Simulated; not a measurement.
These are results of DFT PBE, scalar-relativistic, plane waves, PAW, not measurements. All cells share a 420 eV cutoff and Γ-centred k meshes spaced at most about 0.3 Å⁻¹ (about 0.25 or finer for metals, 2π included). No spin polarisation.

These are static total energies at zero pressure.

Two forms of Na3BPd were relaxed alike.

1.

```
Na B Pd
1.0
     4.80203    0.00000    0.00000
     0.00000    6.18985    0.00000
     0.00000    0.00000    3.99078
Na B Pd
3 1 1
Direct
  0.50000 0.00000 0.77638
  0.00000 0.28014 0.27788
  0.00000 0.71986 0.27788
  0.50000 0.50000 0.29388
  0.50000 0.50000 0.79360
```

2.

```
Na B Pd
1.0
     4.05259    0.00000    0.00000
     0.00000    5.01995    0.00000
    -0.18844    0.00000   11.45340
Na B Pd
6 2 2
Direct
  0.52372 0.50000 0.49928
  0.04495 0.50000 0.00083
  0.50924 0.00000 0.14958
  0.05060 0.00000 0.64927
  0.05064 0.00000 0.35047
  0.52419 0.00000 0.85082
  0.28041 0.50000 0.25040
  0.28757 0.50000 0.75005
  0.78040 0.50000 0.24954
  0.78754 0.50000 0.74975
```

Question: Which form is favoured at zero pressure, and by what margin per atom?

Answer: Cell 2 is lower, by 48 meV/atom. Cell 1 has space group Pmm2 (No. 25), 23.7 Å³/atom and no gap on its mesh; cell 2 has space group Pm (No. 6), 23.3 Å³/atom and no gap. Counting Na or Pd atoms around B (for each partner element, those within 1.25 times its shortest distance or 1.15 times the sum of covalent radii, where it is the nearest in units of that sum or under 1.3; a plus sign parts groups by distance over the sum of covalent radii), cell 1 has B 2+4 and cell 2 has B 2+6. Even the lower one lies +0.16 eV/atom against the reference forms of the elements (uncorrected), so neither is stable at this level. In cell 1, Na on a site of symmetry mm2 has 2 Pd at 3.10 Å, 8 Na at 3.57 Å, 4 B at 3.65–3.72 Å and 2 Na at 3.99 Å; B has 2 Pd at 1.99–2.00 Å, 4 Na at 2.76 Å and 4 Na at 3.65–3.72 Å; around Pd lie 2 B at 1.99–2.00 Å, 2 Na at 3.10 Å and 8 Na at 3.37–3.44 Å; 1 more site not described. In cell 2, around Na on its first site lie 2 B at 3.00–3.04 Å, 2 Pd at 3.05–3.06 Å and 8 Na at 3.57–3.73 Å; around B on its first site lie 2 Pd at 2.03 Å and 6 Na at 2.92–3.00 Å; Pd on its first site has 2 B at 2.03 Å and 6 Na at 2.96–3.06 Å; 7 more sites not described. Origin: cell 1, invented; cell 2, invented, then shaken at random and relaxed again. Shaken at random and relaxed again, cell 1 falls into cell 2, 48 meV/atom lower, so it is a saddle point or a shallow minimum.

Cells without such a test can be saddle points.
